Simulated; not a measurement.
# Structure optimisation: ruthenium, fcc

Theory: DFT, BLYP, plane waves (420 eV) with PAW, scalar-relativistic. (PAW data from PBE, frozen cores regenerated.)

k-point mesh 14×14×14, Fermi-Dirac smearing 0.1 eV, no spin polarisation. Cell and atoms relax.

Starting structure:

```
Ru
1.0
     0.00000    1.89243    1.89243
     1.89243    0.00000    1.89243
     1.89243    1.89243    0.00000
Ru
1
Cartesian
  0.0000 0.0000 0.0000
```

Question: What cell does the relaxation end in?

Answer: Fm-3m with a = 3.872 Å; 14.51 Å³ per atom against 13.55 at the start (7.1 %).

Question: How much energy does the relaxation gain?

Answer: 59.3 meV per atom.

Timing: the BLYP relaxation behind this needed 4 s of wall time on 2 threads (processor not recorded). The program was a development build.
